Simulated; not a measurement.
The calculation used an electronic-structure code, DFT PBE, scalar-relativistic, plane waves, PAW. All cells share a 420 eV cutoff and Γ-centred k meshes spaced at most about 0.3 Å⁻¹ (about 0.25 or finer for metals, 2π included). No spin polarisation.

Temperature and zero-point effects are left out.

Compare these two cells of Ir4Rh, each relaxed at this level.

A.

```
CELL_PARAMETERS angstrom
1.36551 0.78838 11.14926
-1.36551 0.78838 11.14926
0.00000 -1.57676 11.14926
ATOMIC_POSITIONS crystal
Ir 0.10010 0.10010 0.10010
Ir 0.70013 0.70013 0.70013
Ir 0.29987 0.29987 0.29987
Ir 0.89990 0.89990 0.89990
Rh 0.50000 0.50000 0.50000
```

B.

```
CELL_PARAMETERS angstrom
-3.05271 3.05271 1.93026
3.05271 -3.05271 1.93026
3.05271 3.05271 -1.93026
ATOMIC_POSITIONS crystal
Ir 0.59901 0.80021 0.39922
Ir 0.40099 0.19979 0.60078
Ir 0.80021 0.40099 0.20120
Ir 0.19979 0.59901 0.79880
Rh 0.00000 0.00000 0.00000
```

Problem. Which arrangement of the elements on these sites is preferred, and by what margin?

Solution. B is lower, by 6 meV/atom. The two share one framework of sites and differ in which element sits where. A has Ir and Rh ordered on fcc sites, space group R-3m (No. 166), 14.4 Å³/atom and no gap on its mesh; B has Ir and Rh ordered on fcc sites, space group I4/m (No. 87), 14.4 Å³/atom and no gap. Counting all near atoms (those within 1.25 times the shortest distance at each site), A and B both have Ir 12, Rh 12. Both come from invented guesses. Shaken at random and relaxed again, A came back. Checks on B: no imaginary mode at Γ (other wave vectors untested).

For metals, differences of a few meV/atom aren't resolved. Spin–orbit coupling, which can matter for Ir, is left out. Cells without such a test can be saddle points.
